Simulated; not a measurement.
Structure optimisation: manganese, dhcp

Level of theory: DFT, RPBE, plane waves (420 eV) with PAW, scalar-relativistic. (PAW data from PBE, frozen cores regenerated.)

k-point mesh 14×14×4, Fermi-Dirac smearing 0.1 eV, no spin polarisation. Cell and atoms relax.

Starting structure:

```yaml
crystal:
  lattice:
    - [2.55179, 0.00000, 0.00000]
    - [-1.27589, 2.20991, 0.00000]
    - [0.00000, 0.00000, 8.33414]
  atoms:
    - { symbol: Mn, position: [0.00000, 0.00000, 0.00000] }
    - { symbol: Mn, position: [0.00000, 0.00000, 0.50000] }
    - { symbol: Mn, position: [0.33333, 0.66667, 0.25000] }
    - { symbol: Mn, position: [0.66667, 0.33333, 0.75000] }
```

Problem. What cell does the relaxation end in?

Solution. P6_3/mmc with a = 2.502 Å, c = 8.076 Å (c/a = 3.228); 10.94 Å³ per atom against 11.75 at the start (-6.9 %).

Problem. How much energy does the relaxation gain?

Solution. 43.8 meV per atom.

Path of the relaxation (the plane waves are chosen anew near the end, which can shift the energy a little):

```json
{"step": "0", "E − E(final) (meV/atom)": "43.77", "V (Å³/atom)": "11.750", "P (GPa)": "-15.92", "max force (eV/Å)": "0.000"}
{"step": "1", "E − E(final) (meV/atom)": "2.03", "V (Å³/atom)": "11.114", "P (GPa)": "-3.98", "max force (eV/Å)": "0.000"}
{"step": "2", "E − E(final) (meV/atom)": "-0.39", "V (Å³/atom)": "10.915", "P (GPa)": "0.61", "max force (eV/Å)": "0.000"}
{"step": "3", "E − E(final) (meV/atom)": "-0.43", "V (Å³/atom)": "10.940", "P (GPa)": "-0.01", "max force (eV/Å)": "0.000"}
{"step": "4", "E − E(final) (meV/atom)": "0.00", "V (Å³/atom)": "10.940", "P (GPa)": "0.03", "max force (eV/Å)": "0.000"}
{"step": "5", "E − E(final) (meV/atom)": "0.00", "V (Å³/atom)": "10.942", "P (GPa)": "0.00", "max force (eV/Å)": "0.000"}
{"step": "6", "E − E(final) (meV/atom)": "0.00", "V (Å³/atom)": "10.942", "P (GPa)": "0.00", "max force (eV/Å)": "0.000"}
```

Spin polarisation is off here; a magnetic state may lie lower.

Run time: the RPBE relaxation behind this (4 atoms in its input) took 26 s of wall time on 2 threads of Arm Neoverse V1. The host was shared, and the program was a development build.
